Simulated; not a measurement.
**Strain and the gap of AgF (zincblende)**

AgF built on the zincblende prototype, relaxed with r2SCAN in a PAW code. Space group F-43m (No. 216), cubic; conventional cell a = 5.348 Å, 19.12 Å³ an atom. Ag is surrounded by 4 F at 2.32 Å; F is surrounded by 4 Ag at 2.32 Å.

The axes x, y and z are those of this cell:
```
CELL_PARAMETERS angstrom
0.00000 2.67418 2.67418
2.67418 0.00000 2.67418
2.67418 2.67418 0.00000
ATOMIC_POSITIONS crystal
Ag 0.00000 0.00000 0.00000
F 0.25000 0.25000 0.25000
```

Unstrained: With r2SCAN the gap is 0.409 eV and direct, at Γ. HSE06 gives a direct gap of 1.889 eV at Γ. Meshes: r2SCAN 8×8×8, HSE06 6×6×6. Strains are changes of length per length, and xy shears are angles. After each strain the atoms were relaxed again with r2SCAN within the symmetry that the strain leaves, so tilts or polar shifts that break it weren't tested; points keep the names that they have in the unstrained zone. One strained cell lies below the unstrained one, which is therefore a saddle: all changes count from an unstable reference. Under uniaxial strain the other axes carry as much stress as the strained one: the cell is very soft in shear and may be mechanically unstable. These are computed values for a spin-unpolarised cell that may be hypothetical; none is a measurement.

Changes of the least gap in eV (an overlap counts as a negative gap):

| strain | volume change (%) | space group | r2SCAN | HSE06 | energy rise, r2SCAN (meV/atom) |
| --- | --- | --- | --- | --- | --- |
| uniaxial +3.47 % along z | +3.5 | I-4m2 | +0.087 | +0.094 | 3.1 |
| xy shear, engineering strain (angle) -5.87 % | -0.1 | Imm2 | -0.023 | -0.065 | -2.5 |
| isotropic -1.75 % on every length | -5.2 | F-43m | -0.162 | -0.173 | 8.9 |

Uniaxial +3.47 % along z, other directions held. HSE06: the gap goes from 1.889 to 1.983 eV (+0.094 eV); with r2SCAN the top three valence levels at Γ, degenerate before, become 2+1 from the top over 61 meV. Stress change with r2SCAN, compression positive: xx -1.63, yy -1.63, zz -1.53 GPa.

Xy shear, engineering strain (angle) -5.87 %. HSE06: the gap goes from 1.889 to 1.824 eV (-0.065 eV); with r2SCAN the top three valence levels at Γ, degenerate before, become 1+1+1 from the top over 213 meV. Stress change with r2SCAN, compression positive: xx -0.24, yy -0.24, zz -0.36, xy -0.67 GPa.

Isotropic -1.75 % on every length. HSE06: the gap goes from 1.889 to 1.716 eV (-0.173 eV). Stress change with r2SCAN, compression positive: xx +3.02, yy +3.02, zz +3.02 GPa. For HSE06, dE_g/d ln V = 3.3 eV over this step.

Spin-orbit coupling is left out.

The meshes of the hybrids are coarse, so their gaps aren't converged to the digits shown.

The splittings at Γ are without spin-orbit coupling, which regroups them where it is of like size or larger.

Wall time of the runs with 2 atoms in the input: r2SCAN single point (4 runs), 1.8 to 4.8 s each; HSE06 single point (4 runs), 18 to 31 s each. They ran on 4 threads of Intel Xeon Platinum 8259CL (Skylake/Cascade Lake), where recorded. Launch command of the longest: `dft run input.yaml --threads 4 --pin off --max-ram 4608MiB --backend cpu --events-out ev --progress --plain --runs-dir out`. The times give a sense of scale, and aren't a controlled comparison. Some hosts were shared with other jobs. The program was a development build.
